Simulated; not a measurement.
input.yaml

```yaml
crystal:
  lattice:
    - [-1.3275991389, 1.3275991389, 1.3275991389]
    - [1.3275991389, -1.3275991389, 1.3275991389]
    - [1.3275991389, 1.3275991389, -1.3275991389]
  atoms:
    - { symbol: Fe, position: [0.0, 0.0, 0.0] }
hamiltonian:
  xc: r2scan
  pseudopotentials:
    kind: paw
    paw:
      Fe: "pseudopotentials/Fe.paw"
basis:
  ecutwfc: 500
  fft_grid_basis: typed
kpoints:
  mp_grid: { grid: [26, 26, 26], shift: [0, 0, 0] }
magnetization:
  spin_polarized: false
scf:
  occupations: { method: fermi_dirac, width: 0.1 }
output:
  stress: true
```

Terminal output

```
Engine: dft, x86_64-unknown-linux-gnu
Pseudopotentials: kind: paw
Pseudopotential: Fe, paw, valence charge 16, recommended cutoff 500 eV (meta_gga) 
Functional definition: r2SCAN
  parameter k0 = 0.174
  parameter k1 = 0.065
  parameter a1 = 4.9479
  exchange = r2scan_x(k0 = k0, k1 = k1, a1 = a1)
  correlation = r2scan_c
Crystal: 1 atoms, lattice volume = 9.360 Å³
Basis set: ecut = 500 eV, 225 PW (Γ), exchange–correlation on 72×72×72 points (64 copies of the dense FFT grid, shifted against one another)
Bands: 12, of which v1, the nominal top of the filled ones, is band 8 counted from 1 (7 counted from 0)
Symmetry: 48 space group operations
Space group: Im-3m (ITA 229), of the structure as read, at distance tolerance 2.1e-5 Å
k-points: 511 of 17576
Non-local potential: Fe, projectors of the file, l = 0: 3, l = 1: 2, l = 2: 3, l = 3: 1
PAW form: soft (Blöchl's): semilocal exchange-correlation on the pseudo side does not see the compensation charge
PAW frozen core: Fe, regenerated for the run's functional (the file was generated under x = pbe(κ = 0.804, μ = 0.2195149727645171), c = pbe(β = 0.06672455060314922))
PAW one-centre angular grid: Fe, 590 points (default); XC on 160 Gauss nodes
Initial density: superposition of atomic densities (neutral atoms: chi_scale 0, normalization atom), corrected by the library's trained network
Initial wavefunctions: pseudopotential atomic-orbital guess
Functional: x = r2scan, c = r2scan; τ floored in thin density (d = 2e-4 eV/Å³)
SCF iter   1: F=—  HF=-4484.750829 eV  |F-HF|=—  |Δ(HF+E_count)|=         —  Δρ=1.72e-2  dr2=1.28e-2  dr2_τ=6.38e-2  ethr=1.77e-3  ⟨swp⟩=5.0  Hψ=32539  notcnv=0
SCF iter   2: F=—  HF=-4484.814255 eV  |F-HF|=—  |Δ(HF+E_count)|=   6.34e-2  Δρ=1.98e-2  dr2=1.91e-2  dr2_τ=2.81e-4  ethr=8.03e-5  ⟨swp⟩=2.6  Hψ=15557  notcnv=0
SCF iter   3: F=—  HF=-4484.809834 eV  |F-HF|=—  |Δ(HF+E_count)|=   4.42e-3  Δρ=6.14e-3  dr2=6.37e-4  dr2_τ=7.66e-5  ethr=8.03e-5  ⟨swp⟩=2.2  Hψ=10334  notcnv=0
SCF iter   4: F=—  HF=-4484.810478 eV  |F-HF|=—  |Δ(HF+E_count)|=   6.45e-4  Δρ=3.49e-3  dr2=6.66e-4  dr2_τ=5.79e-6  ethr=3.98e-6  ⟨swp⟩=2.2  Hψ=10728  notcnv=0
SCF iter   5: F=—  HF=-4484.810338 eV  |F-HF|=—  |Δ(HF+E_count)|=   1.40e-4  Δρ=2.45e-4  dr2=9.46e-7  dr2_τ=5.55e-7  ethr=3.98e-6  ⟨swp⟩=2.2  Hψ=8708  notcnv=0
SCF iter   6: F=—  HF=-4484.810341 eV  |F-HF|=—  |Δ(HF+E_count)|=   3.29e-6  Δρ=2.54e-4  dr2=2.98e-6  dr2_τ=4.16e-8  ethr=6.25e-10  ⟨swp⟩=5.1  Hψ=25182  notcnv=0
SCF iter   7: F=-4484.810341 eV  HF=-4484.810341 eV  |F-HF|=2.74e-8  |Δ(HF+E_count)|=   1.96e-7  Δρ=3.30e-5  dr2=5.36e-8  dr2_τ=7.71e-9  ethr=6.25e-10  ⟨swp⟩=3.3  Hψ=27022  notcnv=0
SCF 1 converged in 7 iterations: F = -4484.810341 eV  dr2 = 5.36e-8
SCF converged after 7 iterations
Free energy (F): -4484.810341 eV
Harris-Foulkes:  -4484.810341 eV  (|F-HF|=2.74e-8)
Internal energy: -4484.729063 eV  (E = F + TS)
E sigma→0 (E₀):  -4484.769702 eV
Entropy (-TS):   -0.081278 eV (-81.278 meV/atom)
Fermi energy:    23.346805 eV
--- Per-component energies (eV) ---
  E_band       = -163.940034
  E_kinetic    = 358.397651
  E_local      = -1821.209263  (includes V_loc(G=0)·N_el)
  E_nonlocal   = 216.610830
  E_hartree    = 779.255071
  E_xc         = -115.777087
  E_vxc        = -172.046840  (∫ρ·V_xc dr)
  E_paw        = -1375.476341  (= ΣΔE_a)
  E_vpaw       = -316.616197  (= ΣTr[D̂ρ^β])
  E_aug_tail   = 0.000249  (compensation charges beyond the density's cutoff)
  E_vtau       = 12.426424  (kinetic-family band-sum trace: ∫τ·v_τ [+ j·A + Jᵃ·Aᵃ] dr)
  E_ewald      = -2526.240698
  E_core_change = -0.289475  (= ΣΔE_core)
  E_smearing   = -0.081278  (= −TS)
  E_closure    = 0.000000  (closes the sum)
  Σ components = -4484.810341   (vs F -4484.810341, Δ=0.00e0)
--- Stress (GPa, compression-positive) ---
       29.927696       0.000000       0.000000
        0.000000      29.927696      -0.000000
        0.000000       0.000000      29.927696
  P = ⅓ Tr σ = 29.9277 GPa (299.277 kbar)
```

The r2SCAN equation of state behind this took 13 s (wall time) on one thread (processor not recorded). The program was a development build.
